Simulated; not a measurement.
Level of theory: DFT PBE, scalar-relativistic, plane waves, PAW. All cells share a 420 eV cutoff and Γ-centred k meshes spaced at most about 0.3 Å⁻¹ (2π included). No spin polarisation.

Each guess is relaxed in cell and atoms at zero pressure, on a coarse mesh first where it starts far from rest and then on a converged one. The steps can't lower the symmetry of the start, but it can rise. Energies are static (0 K, no zero-point motion).

Two unrelaxed guesses for AlAgC4N4:

Guess 1.

```xyz
10
Lattice="5.9640 0.0000 0.0000 0.0000 5.9640 0.0000 0.0000 0.0000 5.9640" Properties=species:S:1:pos:R:3 pbc="T T T"
Al    0.0000    0.0000    0.0000
Ag    2.9820    2.9820    2.9820
C     1.0825    1.0825    1.0825
C     1.0825    4.8815    4.8815
C     4.8815    1.0825    4.8815
C     4.8815    4.8815    1.0825
N     1.7580    1.7580    1.7580
N     1.7580    4.2060    4.2060
N     4.2060    1.7580    4.2060
N     4.2060    4.2060    1.7580
```

Guess 2.

```xyz
10
Lattice="5.9519 0.0000 0.0000 0.0000 5.9519 0.0000 0.0000 0.0000 5.9519" Properties=species:S:1:pos:R:3 pbc="T T T"
Al    2.9760    2.9760    2.9760
Ag    0.0000    0.0000    0.0000
C     1.1674    1.1674    1.1674
C     1.1674    4.7845    4.7845
C     4.7845    1.1674    4.7845
C     4.7845    4.7845    1.1674
N     1.8429    1.8429    1.8429
N     1.8429    4.1090    4.1090
N     4.1090    1.8429    4.1090
N     4.1090    4.1090    1.8429
```

Question: Which guess leads to the lower structure, and by how much?

Answer: Guess 2 ends lower, by 129 meV/atom. Guess 1: P-43m at 21.2 Å³/atom → P-43m at 24.0 Å³/atom; Guess 2: P-43m at 21.1 Å³/atom → P-43m at 21.4 Å³/atom. The shortest distance is 1.16 Å (C–N) in the end of guess 1 and 1.17 Å (C–N) in the end of guess 2. End of guess 1. Conventional cell: a = 6.216 Å. Al is surrounded by 4 C at 1.97 Å; around Ag lie 4 N at 2.25 Å; around C lie 1 N at 1.16 Å and 1 Al at 1.97 Å; N is surrounded by 1 C at 1.16 Å and 1 Ag at 2.25 Å. End of guess 2. Conventional cell: a = 5.985 Å. Al has 4 N at 1.84 Å; Ag has 4 C at 2.17 Å; C has 1 N at 1.17 Å and 1 Ag at 2.17 Å; N is surrounded by 1 C at 1.17 Å and 1 Al at 1.84 Å.

Ends held by symmetry can be saddle points. Even the lowest of the cells shown lies +0.17 eV/atom against the elements. Some structure types and database cells were kept out of the candidates from the start, so a known form may be missing.
